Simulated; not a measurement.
Input and steps of a relaxation of cell and atoms on AlIn₂As₃, ordered on the zincblende lattice (I-4m2) with 6 atoms a cell (a PAW code, r2SCAN). The starting cell comes from a relaxation with PBE.

```yaml
crystal:
  lattice:
    - [-2.1292423626, 2.1292423626, 9.0538976401]
    - [2.1292423626, -2.1292423626, 9.0538976401]
    - [2.1292423626, 2.1292423626, -9.0538976401]
  atoms:
    - { symbol: Al, position: [0.0, 0.0, 0.0] }
    - { symbol: As, position: [0.4259992067, 0.9259992067, 0.5] }
    - { symbol: In, position: [0.3375244922, 0.3375244922, 0.0] }
    - { symbol: As, position: [0.75, 0.25, 0.5] }
    - { symbol: In, position: [0.6624755078, 0.6624755078, 0.0] }
    - { symbol: As, position: [0.0740007933, 0.5740007933, 0.5] }
kpoints:
  mp_grid: { grid: [8, 8, 8] }
hamiltonian:
  xc: r2scan
scf:
  occupations: { method: fermi_dirac, width: 0.02 }
relax:
  f_tol: 0.005
  cell: {}
```

The trajectory has 6 recorded frames, each with positions in Å and forces in eV/Å. The last, and any step after a large change of cell, is solved on a basis re-selected at its cell; pressure is positive in compression.

Step 1: energy 0.0 meV/atom from step 1, largest force component 0.050 eV/Å, pressure -1.98 GPa
```xyz
6
Lattice="-2.1292 2.1292 9.0539 2.1292 -2.1292 9.0539 2.1292 2.1292 -9.0539" Properties=species:S:1:pos:R:3:forces:R:3 pbc="T T T"
Al    0.0000    0.0000    0.0000    0.0000    0.0000    0.0000
As    2.1292    0.0000    7.7139    0.0000    0.0000   -0.0500
In    0.0000    0.0000    6.1118    0.0000    0.0000   -0.0076
As    0.0000    2.1292    4.5269    0.0000    0.0000    0.0000
In    0.0000    0.0000   11.9960    0.0000    0.0000    0.0076
As    2.1292    0.0000    1.3400    0.0000    0.0000    0.0500
```

Step 2: energy -3.1 meV/atom from step 1, largest force component 0.243 eV/Å, pressure +1.22 GPa
```xyz
6
Lattice="-2.0935 2.0935 8.8978 2.0935 -2.0935 8.8978 2.0935 2.0935 -8.8978" Properties=species:S:1:pos:R:3:forces:R:3 pbc="T T T"
Al    0.0000    0.0000    0.0000    0.0000    0.0000    0.0000
As    2.0935    0.0000    7.5509    0.0000    0.0000    0.2430
In    0.0000    0.0000    5.9918    0.0000    0.0000    0.0199
As    0.0000    2.0935    4.4489    0.0000    0.0000    0.0000
In    0.0000    0.0000   11.8037    0.0000    0.0000   -0.0199
As    2.0935    0.0000    1.3468    0.0000    0.0000   -0.2430
```

Step 3: energy -5.8 meV/atom from step 1, largest force component 0.048 eV/Å, pressure -0.01 GPa
```xyz
6
Lattice="-2.1049 2.1049 8.9584 2.1049 -2.1049 8.9584 2.1049 2.1049 -8.9584" Properties=species:S:1:pos:R:3:forces:R:3 pbc="T T T"
Al    0.0000    0.0000    0.0000    0.0000    0.0000    0.0000
As    2.1049    0.0000    7.6354    0.0000    0.0000   -0.0480
In    0.0000    0.0000    6.0496    0.0000    0.0000   -0.0205
As    0.0000    2.1049    4.4792    0.0000    0.0000    0.0000
In    0.0000    0.0000   11.8671    0.0000    0.0000    0.0205
As    2.1049    0.0000    1.3230    0.0000    0.0000    0.0480
```

Step 4: energy -5.9 meV/atom from step 1, largest force component 0.008 eV/Å, pressure -0.03 GPa
```xyz
6
Lattice="-2.1057 2.1057 8.9552 2.1057 -2.1057 8.9552 2.1057 2.1057 -8.9552" Properties=species:S:1:pos:R:3:forces:R:3 pbc="T T T"
Al    0.0000    0.0000    0.0000    0.0000    0.0000    0.0000
As    2.1057    0.0000    7.6255    0.0000    0.0000    0.0026
In    0.0000    0.0000    6.0422    0.0000    0.0000    0.0075
As    0.0000    2.1057    4.4776    0.0000    0.0000    0.0000
In    0.0000    0.0000   11.8682    0.0000    0.0000   -0.0075
As    2.1057    0.0000    1.3297    0.0000    0.0000   -0.0026
```

Step 5: energy -5.9 meV/atom from step 1, largest force component 0.001 eV/Å, pressure 0.00 GPa
```xyz
6
Lattice="-2.1052 2.1052 8.9559 2.1052 -2.1052 8.9559 2.1052 2.1052 -8.9559" Properties=species:S:1:pos:R:3:forces:R:3 pbc="T T T"
Al    0.0000    0.0000    0.0000    0.0000    0.0000    0.0000
As    2.1052    0.0000    7.6268    0.0000    0.0000   -0.0003
In    0.0000    0.0000    6.0437    0.0000    0.0000   -0.0010
As    0.0000    2.1052    4.4779    0.0000    0.0000    0.0000
In    0.0000    0.0000   11.8681    0.0000    0.0000    0.0010
As    2.1052    0.0000    1.3290    0.0000    0.0000    0.0003
```

Step 6: energy -5.8 meV/atom from step 1, largest force component 0.001 eV/Å, pressure 0.00 GPa
```xyz
6
Lattice="-2.1052 2.1052 8.9559 2.1052 -2.1052 8.9559 2.1052 2.1052 -8.9559" Properties=species:S:1:pos:R:3:forces:R:3 pbc="T T T"
Al    0.0000    0.0000    0.0000    0.0000    0.0000    0.0000
As    2.1052    0.0000    7.6268    0.0000    0.0000   -0.0003
In    0.0000    0.0000    6.0437    0.0000    0.0000   -0.0009
As    0.0000    2.1052    4.4779    0.0000    0.0000    0.0000
In    0.0000    0.0000   11.8681    0.0000    0.0000    0.0009
As    2.1052    0.0000    1.3290    0.0000    0.0000    0.0003
```

The walk took 5 steps and changed the volume by -3.3 %. The last SCF, on a fresh basis, lies 5.8 meV an atom below the first. At the end: the symmetry is I-4m2 (No. 119, tetragonal); conventional cell a = 4.210 Å, c = 17.912 Å, 26.46 Å³ an atom. Al has 4 As at 2.49 Å; As has 2 Al at 2.49 Å and 2 In at 2.63 Å; In has 4 As at 2.62–2.63 Å; As has 4 In at 2.62 Å.

Run as `dft run input.yaml --threads 2 --pin off --max-ram 18432MiB --backend cpu --events-out ev --progress --plain --runs-dir out`. Wall time 120 s on 2 threads of AMD EPYC 7R13 Processor (Zen 3), on a shared host, load about 1.4 per core; peak host memory 1.1 GiB.

Simulation only: spin-unpolarised, and no claim that this is the phase found in nature.
